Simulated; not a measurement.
The calculation used an electronic-structure code, DFT PBE, scalar-relativistic, plane waves, PAW. All cells share a 420 eV cutoff and Γ-centred k meshes spaced at most about 0.3 Å⁻¹ (about 0.25 or finer for metals, 2π included). No spin polarisation.

Each guess is relaxed in cell and atoms at zero pressure, on a coarse mesh first where it starts far from rest and then on a converged one. The steps can't lower the symmetry of the start, but it can rise. Energies are static (0 K, no zero-point motion).

Two unrelaxed guesses for In2SnTe2:

A.

```cif
data_structure
_symmetry_space_group_name_H-M 'P4/mmm'
_symmetry_Int_Tables_number 123
_cell_length_a 5.0385
_cell_length_b 5.0385
_cell_length_c 6.9745
_cell_angle_alpha 90.000
_cell_angle_beta 90.000
_cell_angle_gamma 90.000
_cell_volume 177.06
loop_
_atom_site_label
_atom_site_type_symbol
_atom_site_symmetry_multiplicity
_atom_site_Wyckoff_symbol
_atom_site_fract_x
_atom_site_fract_y
_atom_site_fract_z
_atom_site_occupancy
In1 In 2 g 0.00000 0.00000 0.69245 1
Sn1 Sn 1 d 0.50000 0.50000 0.50000 1
Te1 Te 1 a 0.00000 0.00000 0.00000 1
Te2 Te 1 c 0.50000 0.50000 0.00000 1
```

B.

```cif
data_structure
_symmetry_space_group_name_H-M 'C2/m'
_symmetry_Int_Tables_number 12
_cell_length_a 6.2679
_cell_length_b 6.2159
_cell_length_c 6.9315
_cell_angle_alpha 90.000
_cell_angle_beta 109.738
_cell_angle_gamma 90.000
_cell_volume 254.19
loop_
_atom_site_label
_atom_site_type_symbol
_atom_site_symmetry_multiplicity
_atom_site_Wyckoff_symbol
_atom_site_fract_x
_atom_site_fract_y
_atom_site_fract_z
_atom_site_occupancy
In1 In 4 i 0.82495 0.50000 0.69128 1
Sn1 Sn 2 a 0.00000 0.00000 0.00000 1
Te1 Te 4 i 0.65621 0.50000 0.22863 1
```

Problem. Do they relax into the same structure? If not, which is lower?

Solution. No. B ends lower, by 228 meV/atom. A: P4/mmm at 35.4 Å³/atom → P4/mmm at 34.0 Å³/atom; B: C2/m at 25.4 Å³/atom → C2/m at 31.8 Å³/atom. Counting Te atoms around In and Sn (those within 1.25 times the shortest such distance or 1.15 times the sum of covalent radii; a plus sign parts nearer from farther groups; the shortest distance is added where it is long for a bond), the end of A has In 1, Sn 2+8 from 4.6 Å and the end of B has In 3, Sn 2. End of A. Conventional cell: a = 4.299 Å, c = 9.197 Å. In is surrounded by 1 Te at 3.06 Å, 1 In at 3.07 Å and 4 Sn at 3.41 Å; around Sn lie 8 In at 3.41 Å; around Te on its first site lie 4 Te at 3.04 Å and 2 In at 3.06 Å; 1 more site not described. End of B. Conventional cell: a = 6.598 Å, b = 5.478 Å, c = 8.806 Å, β = 91.4°. In has 1 Te at 2.89 Å, 1 Sn at 3.06 Å, 2 Te at 3.11 Å, 2 Sn at 3.28 Å and 1 In at 3.59 Å; Sn has 2 In at 3.06 Å, 2 Te at 3.26 Å and 4 In at 3.28 Å; around Te lie 1 In at 2.89 Å, 2 In at 3.11 Å and 1 Sn at 3.26 Å.

Ends held by symmetry can be saddle points. Neither end is the lowest form computed: that has space group P-3m1 (No. 164) and lies 124 meV/atom below the better end. No dispersion correction is applied, so the spacing and binding between layers, chains or molecules are poorly described (C2/m), and this can change margins and order among such cells. These runs have no spin–orbit coupling, which can matter for Te. Some structure types and database cells were kept out of the candidates from the start, so a known form may be missing.
